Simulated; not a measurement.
# Mg started in the widest void in chalcopyrite CdSiP2, 65 atoms, charge +2

All numbers come from an electronic-structure code (PAW, plane waves, no spin–orbit coupling) at the single k point (¼, ¼, ¼) without its symmetry partners. The atoms were relaxed with PBEsol in a fixed cell; other functionals are single points on those atoms unless said otherwise. The valence top and gap of the host come from its small cell on a dense mesh, with the band extrema sought between the mesh points, lined up by the mean potential, PBEsol gap 1.24 eV, HSE06 gap 2.00 eV. The charge correction uses an assumed dielectric constant of 10.

Cell: a = 11.289 Å, b = 11.289 Å, c = 10.501 Å, α = 90.00°, β = 90.00°, γ = 90.00°.

Nearest atoms after relaxation, from the placed atom (for vacancies from the middle of the vacant sites): P at 2.63 Å, Cd at 2.64 Å, Cd at 2.64 Å, P at 2.65 Å, Si at 2.68 Å, Si at 2.68 Å, P at 2.76 Å, P at 2.78 Å.

Chemical potentials μ are those of reference phases of the elements at zero temperature by the same functional (the usual solids, diamond for C, grey Sn, and the molecules H2, N2, O2, F2, Cl2, Br2 and S8).

| functional | E(defect) − E(host) − Σ nμ + q·E_VBM (eV) | monopole (eV) | alignment (eV) | formation energy at E_F = VBM (eV) | moment (μB) | wall time, shared host |
| --- | --- | --- | --- | --- | --- | --- |
| PBEsol | -0.84 | 0.74 | 0.07 | -0.03 | 0 (no spin) | 4.7 s on NVIDIA GB200 (relaxation) |

(1) Estimate the formation energy and moment that HSE06 gives on these atoms.

HSE06 one-electron levels near the gap (the ten most localised at most), from the host's valence top, not corrected for the charge's images:

| level (eV) | spin | filling | atoms sharing it | element of the atom with most weight |
| --- | --- | --- | --- | --- |
| -0.23 | both | 2.00 | 38.1 | spread |
| -0.21 | both | 2.00 | 36.2 | spread |
| -0.10 | both | 2.00 | 40.6 | spread |

All elements are taken at their own reference at once; growth conditions shift these energies, within the limits that competing phases set.

One k point and a cell of this size can leave errors of several tenths of an eV in such numbers.

Results:

(1) -0.54 eV at E_F = VBM (-1.37 eV before the monopole term 0.74 eV and the alignment 0.09 eV), moment 0 (no spin).
